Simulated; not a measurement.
# YbS (rocksalt): bands and what follows from them

What do the bands of YbS (rocksalt) imply? The runs give the Fermi surface and transport coefficients.

Method: DFT r²SCAN, scalar-relativistic, plane waves, PAW.

6 further runs of the same task are left out: 1 that didn't finish, 5 set aside as unsound or not needed.

## Step 1: The system as given

The structure is cubic, space group Fm-3m (No. 225). The conventional cell has a = 5.677 Å, b = 5.677 Å, c = 5.677 Å, α = 90.00°, β = 90.00°, γ = 90.00°. Yb (site symmetry m-3m) has 6 S at 2.84 Å as nearest neighbours. Around S (site symmetry m-3m) lie 6 Yb at 2.84 Å.

As a file:

```
Yb S
1.0
     0.00000    2.83850    2.83850
     2.83850    0.00000    2.83850
     2.83850    2.83850    0.00000
Yb S
1 1
Direct
  0.50000 0.50000 0.50000
  0.00000 0.00000 0.00000
```

The cell is the measured one, not relaxed. An earlier run on this cell at r²SCAN gave -3.72 GPa at 22.870 Å³/atom (10×10×10 mesh), no gap. The cell is stretched at this level.

## Step 2: Bands on a fine mesh, Fermi surface

input.yaml reads:

```yaml
crystal:
  lattice:
    - [0.0, 2.838498843, 2.838498843]
    - [2.838498843, 0.0, 2.838498843]
    - [2.838498843, 2.838498843, 0.0]
  atoms:
    - { symbol: Yb, position: [0.5, 0.5, 0.5] }
    - { symbol: S, position: [0.0, 0.0, 0.0] }
basis:
  ecutwfc: 500
  ecutrho_ratio: 4
kpoints:
  mp_grid: { grid: [10, 10, 10] }
hamiltonian:
  xc: r2scan
scf:
  occupations: { method: gaussian, width: 0.05 }
output:
  forces: true
  stress: true
  eigenvalues: true
  eigenstates:
    nscf_kmesh: { grid: [18, 18, 18] }
    de_dk: true
    e_range: [-2.5, 2.5]
  write_density: true
  write_potential: true
  elf: true
  volumetric_format: npy
```

Launch:

```
> dft run input.yaml --threads 4 --pin off --max-ram 9216MiB --backend cpu --events-out ev --progress --plain --runs-dir out
```

Standard output:

```text
Warning: RAYON_NUM_THREADS=4 ignored (pool sized by the plan → 4); use --threads N
Engine: dft, aarch64-unknown-linux-gnu
Pseudopotentials: kind: paw
Pseudopotential: Yb, paw, valence charge 24, recommended cutoff 500 eV (meta_gga), Yb.paw
Pseudopotential: S, paw, valence charge 6, recommended cutoff 500 eV (meta_gga), S.paw
Functional definition: r2SCAN
  parameter k0 = 0.174
  parameter k1 = 0.065
  parameter a1 = 4.9479
  exchange = r2scan_x(k0 = k0, k1 = k1, a1 = a1)
  correlation = r2scan_c
Crystal: 2 atoms, lattice volume = 45.740 Å³
Basis set: ecut = 500 eV, 1211 PW (Γ), exchange–correlation on 120×120×120 points (64 copies of the dense FFT grid, shifted against one another)
Bands: 19, of which v1, the nominal top of the filled ones, is band 15 counted from 1 (14 counted from 0)
Symmetry: 48 space group operations
Space group: Fm-3m (ITA 225), of the structure as read, at distance tolerance 3.6e-5 Å
k-points: 47 of 1000
Non-local potential: Yb, projectors of the file, l = 0: 3, l = 1: 2, l = 2: 2, l = 3: 3
Non-local potential: S, projectors of the file, l = 0: 2, l = 1: 2, l = 2: 2
PAW form: soft (Blöchl's): semilocal exchange-correlation on the pseudo side does not see the compensation charge
PAW frozen core: Yb, regenerated for the run's functional (the file was generated under x = pbe(κ = 0.804, μ = 0.2195149727645171), c = pbe(β = 0.06672455060314922))
PAW frozen core: S, regenerated for the run's functional (the file was generated under x = pbe(κ = 0.804, μ = 0.2195149727645171), c = pbe(β = 0.06672455060314922))
PAW one-centre angular grid: Yb, 2702 points (default); XC on 160 Gauss nodes
PAW one-centre angular grid: S, 302 points (default); XC on 160 Gauss nodes
Initial density: superposition of atomic densities (neutral atoms: chi_scale 0, normalization atom), corrected by the library's trained network
Initial wavefunctions: pseudopotential atomic-orbital guess
Functional: x = r2scan, c = r2scan; τ floored in thin density (d = 2e-4 eV/Å³)
SCF iter   1: F=—  HF=-14716.605956 eV  |F-HF|=—  |Δ(HF+E_count)|=         —  Δρ=3.31e-2  dr2=4.26e-1  dr2_τ=7.12e-3  ethr=1.77e-3  ⟨swp⟩=5.1  Hψ=4024  notcnv=0
preconditioner: auto → none  [insulator: Δε(μ)=0.155 eV  Ē_g=11.485 eV  σ=0.050 eV  W_gap=0.97  n_scr=14 (ndim 8)  ℏωp=29.1 eV  f_vac=0.000  D(μ)=0.01/eV (n_scr^D=0)  ε∞_Penn≈7.4]
SCF iter   2: F=—  HF=-14717.999181 eV  |F-HF|=—  |Δ(HF+E_count)|=    1.39e0  Δρ=2.14e-1  dr2=1.78e1  dr2_τ=2.70e-2  ethr=1.42e-3  ⟨swp⟩=5.6  Hψ=7910  notcnv=0  defer=26  recentre
automatic band count: the SCF goes on with 23 bands, as 19 were too few: the levels above may hold too much charge
SCF iter   3: F=—  HF=-14716.577520 eV  |F-HF|=—  |Δ(HF+E_count)|=    1.42e0  Δρ=2.04e-2  dr2=1.64e-1  dr2_τ=4.38e-4  ethr=1.42e-3  ⟨swp⟩=3.0  Hψ=2682  notcnv=0  defer=101
SCF iter   4: F=—  HF=-14716.542204 eV  |F-HF|=—  |Δ(HF+E_count)|=   3.53e-2  Δρ=3.51e-3  dr2=5.47e-3  dr2_τ=1.01e-4  ethr=5.46e-4  ⟨swp⟩=2.1  Hψ=1993  notcnv=0  defer=103
SCF iter   5: F=—  HF=-14716.543952 eV  |F-HF|=—  |Δ(HF+E_count)|=   1.75e-3  Δρ=5.14e-3  dr2=1.00e-2  dr2_τ=5.60e-5  ethr=1.82e-5  ⟨swp⟩=2.0  Hψ=1717  notcnv=0  defer=104
SCF iter   6: F=—  HF=-14716.542477 eV  |F-HF|=—  |Δ(HF+E_count)|=   1.47e-3  Δρ=1.61e-3  dr2=8.97e-4  dr2_τ=1.36e-5  ethr=1.82e-5  ⟨swp⟩=2.4  Hψ=1565  notcnv=0  defer=104
SCF iter   7: F=—  HF=-14716.542279 eV  |F-HF|=—  |Δ(HF+E_count)|=   1.98e-4  Δρ=4.16e-4  dr2=7.02e-5  dr2_τ=1.09e-7  ethr=2.99e-6  ⟨swp⟩=2.2  Hψ=1406  notcnv=0  defer=104
SCF iter   8: F=—  HF=-14716.542274 eV  |F-HF|=—  |Δ(HF+E_count)|=   5.52e-6  Δρ=2.83e-4  dr2=3.22e-5  dr2_τ=4.10e-8  ethr=2.34e-7  ⟨swp⟩=1.0  Hψ=977  notcnv=0  defer=104
SCF iter   9: F=—  HF=-14716.542273 eV  |F-HF|=—  |Δ(HF+E_count)|=   7.10e-7  Δρ=1.81e-4  dr2=1.28e-5  dr2_τ=3.72e-9  ethr=1.07e-7  ⟨swp⟩=1.0  Hψ=977  notcnv=0  defer=104
SCF iter  10: F=—  HF=-14716.542271 eV  |F-HF|=—  |Δ(HF+E_count)|=   1.75e-6  Δρ=1.42e-5  dr2=9.92e-8  dr2_τ=2.62e-9  ethr=4.27e-8  ⟨swp⟩=1.7  Hψ=1234  notcnv=0  defer=104
SCF iter  11: F=—  HF=-14716.542271 eV  |F-HF|=—  |Δ(HF+E_count)|=   6.97e-8  Δρ=1.03e-6  dr2=4.70e-10  dr2_τ=2.18e-10  ethr=3.31e-10  ⟨swp⟩=2.2  Hψ=1461  notcnv=0  defer=104
SCF iter  12: F=—  HF=-14716.542271 eV  |F-HF|=—  |Δ(HF+E_count)|=  1.40e-10  Δρ=4.62e-7  dr2=8.65e-11  dr2_τ=1.00e-12  ethr=1.57e-12  ⟨swp⟩=2.2  Hψ=1563  notcnv=0  defer=104
SCF iter  13: F=-14716.542271 eV  HF=-14716.542271 eV  |F-HF|=9.09e-12  |Δ(HF+E_count)|=  7.28e-12  Δρ=1.49e-7  dr2=9.02e-12  dr2_τ=8.98e-14  ethr=1.00e-12  ⟨swp⟩=10.2  Hψ=6163  notcnv=0
SCF 1 converged in 13 iterations: F = -14716.542271 eV  dr2 = 9.02e-12
NSCF: frozen V_eff on 195 k-points
SCF converged after 13 iterations
Free energy (F): -14716.542271 eV
Harris-Foulkes:  -14716.542271 eV  (|F-HF|=9.09e-12)
Internal energy: -14716.541456 eV  (E = F + TS)
E sigma→0 (E₀):  -14716.541864 eV
Entropy (-TS):   -0.000815 eV (-0.407 meV/atom)
Fermi energy:    12.141152 eV
--- Per-component energies (eV) ---
  E_band       = 48.584411
  E_kinetic    = 463.860201
  E_local      = -6345.712280  (includes V_loc(G=0)·N_el)
  E_nonlocal   = 574.539137
  E_hartree    = 2774.840932
  E_xc         = -254.281306
  E_vxc        = -325.785317  (∫ρ·V_xc dr)
  E_paw        = -7973.884550  (= ΣΔE_a)
  E_vpaw       = 113.570917  (= ΣTr[D̂ρ^β])
  E_aug_tail   = 0.000002  (compensation charges beyond the density's cutoff)
  E_vtau       = 18.429577  (kinetic-family band-sum trace: ∫τ·v_τ [+ j·A + Jᵃ·Aᵃ] dr)
  E_ewald      = -3956.643032
  E_core_change = 0.739440  (= ΣΔE_core)
  E_smearing   = -0.000815  (= −TS)
  E_closure    = -0.000000  (closes the sum)
  Σ components = -14716.542271   (vs F -14716.542271, Δ=0.00e0)
--- Forces (eV/Å), atoms counted from 1 ---
  atom   1  Yb     0.00000000     0.00000000     0.00000000
  atom   2  S     -0.00000000     0.00000000    -0.00000000
  max |Σ_I F_I| component: 1.16e-28 eV/Å
--- Stress (GPa, compression-positive) ---
       -3.716156       0.000000      -0.000000
       -0.000000      -3.716156       0.000000
        0.000000      -0.000000      -3.716156
  P = ⅓ Tr σ = -3.7162 GPa (-37.162 kbar)
--- Band table (eV; the first three rows and the last of 47) ---
  k-point 0: bands = ["-41.0122", "-12.7634", "-12.7634", "-12.7634", "-2.8132", "8.9481", "8.9481", "8.9481", "11.8421", "11.9373", "11.9373", "11.9373", "12.1699", "12.1699", "12.1699", "13.5960", "13.9050", "13.9050", "13.9050", "14.8952", "14.8952", "20.6548", "26.0056"]
  k-point 1: bands = ["-41.0116", "-12.7859", "-12.7651", "-12.7651", "-2.7241", "8.4997", "8.8037", "8.8037", "11.8400", "11.9239", "11.9239", "11.9377", "12.0800", "12.1058", "12.1058", "13.8393", "14.1190", "14.1190", "14.2986", "15.2685", "15.2685", "21.1276", "24.9062"]
  k-point 2: bands = ["-41.0101", "-12.8441", "-12.7696", "-12.7696", "-2.4828", "7.5576", "8.4663", "8.4663", "11.8319", "11.8946", "11.8946", "11.9385", "11.9860", "12.0070", "12.0070", "13.9837", "14.6806", "14.6806", "15.5481", "16.2451", "16.2451", "22.0640", "23.4284"]
  k-point 46: bands = ["-41.0042", "-12.8968", "-12.8657", "-12.8427", "-1.9752", "7.2801", "7.3960", "7.6289", "11.8301", "11.8530", "11.8859", "11.8915", "11.9095", "11.9379", "11.9587", "13.9154", "15.7335", "15.8551", "17.6176", "18.3779", "19.4558", "21.4149", "22.1228"]
--- Fermi surface from the table of eigenstates, both spin states counted (twice the sheets' area in a run without spin) ---
  How far the three rows differ hints at the mesh's error and does not bound it.
  reading                E - E_F (eV)   area (Å⁻²)  resistivity times mean free path along x, y, z (Ω·m²), under one mean free path over the surface
  by tetrahedra               -0.0088        2.867  1.0664e-14  1.0664e-14  1.0664e-14
  by the states' slopes  not read: the table lacks a row of a band that the level cuts (widen output.eigenstates.e_range, raise output.eigenstates.top_band)
  on every second point       -0.0026        0.878  3.4806e-14  3.4806e-14  3.4806e-14
```

Run time: 5.9 s. Hardware: 4 threads of Arm Neoverse V1, shared host; peak memory 0.5 GiB.

In short: volume 22.870 Å³/atom, pressure -3.72 GPa, a metal on this mesh.

Bands that cross the Fermi level on the 18×18×18 mesh (edges cut at 2.5 eV from it):

| spin | band | lowest (eV) | highest (eV) |
| --- | --- | --- | --- |
| both | 13 | -0.25 | 0.03 |
| both | 14 | -0.20 | 0.03 |
| both | 15 | -0.20 | 0.03 |
| both | 16 | -0.09 | 2.50 |

Axes a, b and c in the maps are those of this run's conventional cell (a, b, c = 5.677, 5.677, 5.677 Å).

Density in a lattice plane of the grid's cell (edges 5.68 and 5.68 Å, at 0.000 of the third edge), which holds Yb and S.

Ten even steps from '0' (-0.05 e/Å³) to '9' (37.34 e/Å³):
```
000000000025752000000000
000000000001210000000000
000000000000000000000000
000000000000000000000000
000000000000000000000000
000000000000000000000000
000000000000000000000000
210000000000000000000001
752000000000000000000025
983100000000000000000138
752000000000000000000025
210000000000000000000001
000000000000000000000000
000000000000000000000000
000000000000000000000000
000000000000000000000000
000000000000000000000000
000000000001210000000000
000000000025752000000000
000000000138983100000000
```
Columns run along the first of these edges and rows up along the second, over one cell in 24 and 20 even steps from the bottom left corner. Atoms in the plane (fractional): Yb at (0.00, 0.50), Yb at (0.50, 0.00), S at (0.00, 0.00), S at (0.50, 0.50).

ELF in the same plane.

Ten even steps from ' ' (0.02) to '@' (0.85):
```
..--##@@@@##::..==##@@@@%%@@@@##==..::##@@@@##--
%%@@@@@@@@**::  ::++%%@@@@@@%%++::  ::**@@@@@@@@
@@@@@@@@%%++..    ::==++**++==::    ..++%%@@@@@@
%%%%%%##++--..        ......        ..--++##%%%%
::::::::....  ....::::::::::::::....  ....::::::
....        ..--++##%%%%%%%%%%##++--..        ..
**++==::    ..++%%@@@@@@@@@@@@@@%%++..    ::==++
@@@@%%++::  ::**@@@@@@@@%%@@@@@@@@**::  ::++%%@@
%%@@@@##==..::##@@@@##--..--##@@@@##::..==##@@@@
**%%@@%%==..::##@@@@**      **@@@@##::..==%%@@%%
%%@@@@##==..::##@@@@##--..--##@@@@##::..==##@@@@
@@@@%%++::  ::**@@@@@@@@%%@@@@@@@@**::  ::++%%@@
**++==::    ..++%%@@@@@@@@@@@@@@%%++..    ::==++
....        ..--++##%%%%%%%%%%##++--..        ..
::::::::....  ....::::::::::::::....  ....::::::
%%%%%%##++--..        ......        ..--++##%%%%
@@@@@@@@%%++..    ::==++**++==::    ..++%%@@@@@@
%%@@@@@@@@**::  ::++%%@@@@@@%%++::  ::**@@@@@@@@
..--##@@@@##::..==##@@@@%%@@@@##==..::##@@@@##--
    **@@@@##::..==%%@@%%**%%@@%%==..::##@@@@**  
```
Columns run along the first of these edges and rows up along the second, over one cell in 24 and 20 even steps from the bottom left corner. Atoms in the plane (fractional): Yb at (0.00, 0.50), Yb at (0.50, 0.00), S at (0.00, 0.00), S at (0.50, 0.50).

Both are smooth fields of the valence electrons: close to the nuclei they are not physical.

The highest ELF values outside the cores: 0.86 in the shell around S, 0.9 Å from S.

## Step 3: States of the whole zone by energy, transport at constant relaxation time

Edit input.yaml of step 2 so:

```diff
@@ -21,9 +21,2 @@
   eigenvalues: true
-  eigenstates:
-    nscf_kmesh: { grid: [18, 18, 18] }
-    de_dk: true
-    e_range: [-2.5, 2.5]
-  write_density: true
-  write_potential: true
-  elf: true
-  volumetric_format: npy
+  states_by_energy: { minimum_broadening: 0.025 }
```

Launch:

```
> dft run input.yaml --threads 4 --pin off --max-ram 9216MiB --backend cpu --events-out ev --progress --plain --runs-dir out
```

Standard output:

```text
Warning: RAYON_NUM_THREADS=4 ignored (pool sized by the plan → 4); use --threads N
[... 10 set-up lines as earlier in the session ...]
Crystal: 2 atoms, lattice volume = 45.740 Å³
Basis set: ecut = 500 eV, 1211 PW (Γ), exchange–correlation on 120×120×120 points (64 copies of the dense FFT grid, shifted against one another)
Bands: 19, of which v1, the nominal top of the filled ones, is band 15 counted from 1 (14 counted from 0)
[... 2 set-up lines as earlier in the session ...]
k-points: 47 of 1000
[... 10 set-up lines as earlier in the session ...]
SCF iter   1: F=—  HF=-14716.605956 eV  |F-HF|=—  |Δ(HF+E_count)|=         —  Δρ=3.31e-2  dr2=4.26e-1  dr2_τ=7.12e-3  ethr=1.77e-3  ⟨swp⟩=5.1  Hψ=4024  notcnv=0
preconditioner: auto → none  [insulator: Δε(μ)=0.155 eV  Ē_g=11.485 eV  σ=0.050 eV  W_gap=0.97  n_scr=14 (ndim 8)  ℏωp=29.1 eV  f_vac=0.000  D(μ)=0.01/eV (n_scr^D=0)  ε∞_Penn≈7.4]
SCF iter   2: F=—  HF=-14717.999181 eV  |F-HF|=—  |Δ(HF+E_count)|=    1.39e0  Δρ=2.14e-1  dr2=1.78e1  dr2_τ=2.70e-2  ethr=1.42e-3  ⟨swp⟩=5.6  Hψ=7910  notcnv=0  defer=26  recentre
automatic band count: the SCF goes on with 23 bands, as 19 were too few: the levels above may hold too much charge
SCF iter   3: F=—  HF=-14716.577520 eV  |F-HF|=—  |Δ(HF+E_count)|=    1.42e0  Δρ=2.04e-2  dr2=1.64e-1  dr2_τ=4.38e-4  ethr=1.42e-3  ⟨swp⟩=3.0  Hψ=2682  notcnv=0  defer=101
SCF iter   4: F=—  HF=-14716.542204 eV  |F-HF|=—  |Δ(HF+E_count)|=   3.53e-2  Δρ=3.51e-3  dr2=5.47e-3  dr2_τ=1.01e-4  ethr=5.46e-4  ⟨swp⟩=2.1  Hψ=1993  notcnv=0  defer=103
SCF iter   5: F=—  HF=-14716.543952 eV  |F-HF|=—  |Δ(HF+E_count)|=   1.75e-3  Δρ=5.14e-3  dr2=1.00e-2  dr2_τ=5.60e-5  ethr=1.82e-5  ⟨swp⟩=2.0  Hψ=1717  notcnv=0  defer=104
SCF iter   6: F=—  HF=-14716.542477 eV  |F-HF|=—  |Δ(HF+E_count)|=   1.47e-3  Δρ=1.61e-3  dr2=8.97e-4  dr2_τ=1.36e-5  ethr=1.82e-5  ⟨swp⟩=2.4  Hψ=1565  notcnv=0  defer=104
SCF iter   7: F=—  HF=-14716.542279 eV  |F-HF|=—  |Δ(HF+E_count)|=   1.98e-4  Δρ=4.16e-4  dr2=7.02e-5  dr2_τ=1.09e-7  ethr=2.99e-6  ⟨swp⟩=2.2  Hψ=1406  notcnv=0  defer=104
SCF iter   8: F=—  HF=-14716.542275 eV  |F-HF|=—  |Δ(HF+E_count)|=   3.66e-6  Δρ=2.83e-4  dr2=3.22e-5  dr2_τ=4.10e-8  ethr=2.34e-7  ⟨swp⟩=1.0  Hψ=977  notcnv=0  defer=104
SCF iter   9: F=—  HF=-14716.542273 eV  |F-HF|=—  |Δ(HF+E_count)|=   2.65e-6  Δρ=1.81e-4  dr2=1.28e-5  dr2_τ=3.71e-9  ethr=1.07e-7  ⟨swp⟩=1.0  Hψ=977  notcnv=0  defer=104
SCF iter  10: F=—  HF=-14716.542271 eV  |F-HF|=—  |Δ(HF+E_count)|=   1.74e-6  Δρ=1.43e-5  dr2=1.01e-7  dr2_τ=2.61e-9  ethr=4.27e-8  ⟨swp⟩=1.7  Hψ=1227  notcnv=0  defer=104
SCF iter  11: F=-14716.542271 eV  HF=-14716.542271 eV  |F-HF|=5.09e-10  |Δ(HF+E_count)|=  8.19e-10  Δρ=1.19e-6  dr2=5.91e-10  dr2_τ=2.37e-10  ethr=3.33e-10  ⟨swp⟩=9.5  Hψ=5114  notcnv=0
SCF 1 converged in 11 iterations: F = -14716.542271 eV  dr2 = 5.91e-10
NSCF: frozen V_eff on 8 k-points
SCF converged after 11 iterations
Free energy (F): -14716.542271 eV
Harris-Foulkes:  -14716.542271 eV  (|F-HF|=5.09e-10)
Internal energy: -14716.541456 eV  (E = F + TS)
E sigma→0 (E₀):  -14716.541864 eV
Entropy (-TS):   -0.000815 eV (-0.407 meV/atom)
Fermi energy:    12.141132 eV
--- Per-component energies (eV) ---
  E_band       = 48.584053
  E_kinetic    = 463.860100
  E_local      = -6345.714838  (includes V_loc(G=0)·N_el)
  E_nonlocal   = 574.539456
  E_hartree    = 2774.843170
  E_xc         = -254.281239
  E_vxc        = -325.785225  (∫ρ·V_xc dr)
  E_paw        = -7973.884515  (= ΣΔE_a)
  E_vpaw       = 113.570973  (= ΣTr[D̂ρ^β])
  E_aug_tail   = 0.000002  (compensation charges beyond the density's cutoff)
  E_vtau       = 18.429573  (kinetic-family band-sum trace: ∫τ·v_τ [+ j·A + Jᵃ·Aᵃ] dr)
  E_ewald      = -3956.643032
  E_core_change = 0.739440  (= ΣΔE_core)
  E_smearing   = -0.000815  (= −TS)
  E_closure    = 0.000000  (closes the sum)
  Σ components = -14716.542271   (vs F -14716.542271, Δ=0.00e0)
--- Forces (eV/Å), atoms counted from 1 ---
  atom   1  Yb     0.00000000    -0.00000000     0.00000000
  atom   2  S     -0.00000000    -0.00000000    -0.00000000
  max |Σ_I F_I| component: 1.28e-28 eV/Å
--- Stress (GPa, compression-positive) ---
       -3.716059       0.000000       0.000000
        0.000000      -3.716059      -0.000000
        0.000000      -0.000000      -3.716059
  P = ⅓ Tr σ = -3.7161 GPa (-37.161 kbar)
--- Band table (eV; the first three rows and the last of 47) ---
  k-point 0: bands = ["-41.0122", "-12.7634", "-12.7634", "-12.7634", "-2.8132", "8.9481", "8.9481", "8.9481", "11.8420", "11.9373", "11.9373", "11.9373", "12.1699", "12.1699", "12.1699", "13.5960", "13.9050", "13.9050", "13.9050", "14.8952", "14.8952", "20.6549", "26.0056"]
  k-point 1: bands = ["-41.0116", "-12.7860", "-12.7651", "-12.7651", "-2.7240", "8.4998", "8.8038", "8.8038", "11.8399", "11.9239", "11.9239", "11.9376", "12.0800", "12.1058", "12.1058", "13.8393", "14.1190", "14.1190", "14.2986", "15.2685", "15.2685", "21.1276", "24.9062"]
  k-point 2: bands = ["-41.0101", "-12.8441", "-12.7696", "-12.7696", "-2.4828", "7.5576", "8.4663", "8.4663", "11.8319", "11.8945", "11.8945", "11.9385", "11.9860", "12.0070", "12.0070", "13.9837", "14.6806", "14.6806", "15.5481", "16.2451", "16.2451", "22.0640", "23.4284"]
  k-point 46: bands = ["-41.0042", "-12.8968", "-12.8658", "-12.8427", "-1.9752", "7.2801", "7.3960", "7.6289", "11.8301", "11.8530", "11.8858", "11.8914", "11.9094", "11.9378", "11.9586", "13.9154", "15.7335", "15.8551", "17.6176", "18.3779", "19.4558", "21.4149", "22.1228"]
```

Wall time 2 min (4 threads of Arm Neoverse V1, shared host); peak memory 1.1 GiB.

Result: volume 22.870 Å³/atom, pressure -3.72 GPa, a metal on this mesh.

A script then sums the file of states by energy over Fermi windows, for rigid-band transport at a constant relaxation time τ. Negative carriers are holes, and the chemical potential counts from the run's Fermi level:

| T (K) | electrons added (10¹⁹ cm⁻³) | chemical potential (eV) | σ/τ xx (10²⁰/Ω m s) | Seebeck xx (μV/K) | Lorenz xx (10⁻⁸ V²/K²) |
| --- | --- | --- | --- | --- | --- |
| 300 | 0 | 0.015 | 0.281 | -42 | 3.02 |
| 300 | 1 | 0.016 | 0.282 | -43 | 3.01 |
| 300 | -1 | 0.015 | 0.28 | -42 | 3.03 |
| 300 | 10 | 0.021 | 0.292 | -44 | 2.94 |
| 300 | -10 | 0.010 | 0.273 | -40 | 3.10 |
| 300 | 100 | 0.130 | 0.588 | -39 | 2.37 |
| 300 | -100 | -0.020 | 0.238 | -18 | 3.52 |
| 600 | 0 | 0.100 | 0.527 | -71 | 2.60 |
| 600 | 1 | 0.101 | 0.528 | -70 | 2.60 |
| 600 | -1 | 0.100 | 0.525 | -71 | 2.61 |
| 600 | 10 | 0.105 | 0.539 | -70 | 2.58 |
| 600 | -10 | 0.096 | 0.515 | -71 | 2.63 |
| 600 | 100 | 0.169 | 0.727 | -62 | 2.37 |
| 600 | -100 | 0.065 | 0.44 | -71 | 2.88 |
| 900 | 0 | 0.198 | 0.853 | -78 | 2.36 |
| 900 | 1 | 0.199 | 0.854 | -78 | 2.36 |
| 900 | -1 | 0.198 | 0.851 | -78 | 2.36 |
| 900 | 10 | 0.202 | 0.866 | -78 | 2.35 |
| 900 | -10 | 0.194 | 0.84 | -79 | 2.37 |
| 900 | 100 | 0.250 | 1.02 | -71 | 2.30 |
| 900 | -100 | 0.163 | 0.747 | -83 | 2.44 |

## Step 4: Results

| quantity | value |
| --- | --- |
| Fermi-surface area, spins summed | 2.87 Å⁻² |
| resistivity × mean free path, xx and zz | 10.66, 10.66 × 10⁻¹⁵ Ω m² |
| largest S²σ/τ along x | at 900 K with 10 × 10¹⁹ cm⁻³ electrons, S = -78 μV/K |

In words: On the fine mesh the Fermi surface has sheets from 4 bands. The area isn't converged in the mesh. Among the cases computed, S²σ/τ along x is largest at 900 K for electron doping of 10 × 10¹⁹ cm⁻³. Spin polarisation wasn't allowed in this run. Without a U the filled Yb 4f bands lie too high, so the metal holds for this level alone. Spin–orbit coupling is left out, though the cell holds Yb; it splits the 4f levels.
